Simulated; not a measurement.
## What a trial cell of CaIrC2 relaxes into

Computed with DFT PBE, scalar-relativistic, plane waves, PAW. Cutoff 420 eV, Γ-centred k mesh, Gaussian smearing, no spin polarisation in the final step.

CaIrC2 was placed on the sites of a reported ScCuS2 cell (P3m1, No. 156), with Ca in place of Sc, Ir in place of Cu, C in place of S, at a guessed volume.

```xyz
4
Lattice="3.4149 0.0000 0.0000 -1.7074 2.9574 0.0000 0.0000 0.0000 5.5779" Properties=species:S:1:pos:R:3 pbc="T T T"
Ca    0.0000    0.0000    0.0000
Ir    0.0000    1.9716    2.3014
C     0.0000    1.9716    4.3284
C     1.7074    0.9858    1.4179
```

Cell and atoms relax at zero pressure; the relaxation can't lower the symmetry of the start. After a coarse first stage the cell is made exact in the group found at 0.06 Å.

The zero of energy is the elements' standard structures at the same level; no fitted shifts are applied.

Which crystal results?

It keeps P3m1 (No. 156). Conventional cell: a = 3.405 Å, c = 5.817 Å. Ca is coordinated by 3 C at 2.46 Å and 3 C at 2.71 Å (next Ir at 3.21 Å); around Ir lie 1 C at 1.80 Å and 3 C at 2.08 Å; C on Wyckoff site b (1 atom of the primitive cell) is coordinated by 1 Ir at 1.80 Å; C on Wyckoff site c (1 atom of the primitive cell) has 3 Ir at 2.08 Å.

```xyz
4
Lattice="3.4048 0.0000 0.0000 -1.7024 2.9486 0.0000 0.0000 0.0000 5.8172" Properties=species:S:1:pos:R:3 pbc="T T T"
Ca    0.0000    0.0000    5.7336
Ir    0.0000    1.9658    2.4485
C     0.0000    1.9658    4.2494
C     1.7024    0.9829    1.7789
```

What are its volume, energy, density and gap?

The volume per atom is 14.60 Å³ and the density is 7.29 g/cm³. The energy over the elements is 0.66 eV/atom and the gap on the 18×18×8 mesh is 0 eV (a metal).

The final run used a 18×18×8 mesh on its 4-atom cell and 0.10 eV smearing. The k mesh leaves about 4 meV/atom of noise in metals. Spin–orbit coupling is left out. Symmetry constrained the relaxation, so the result can be a saddle point. The steps took roughly 2.5 core-minutes in all.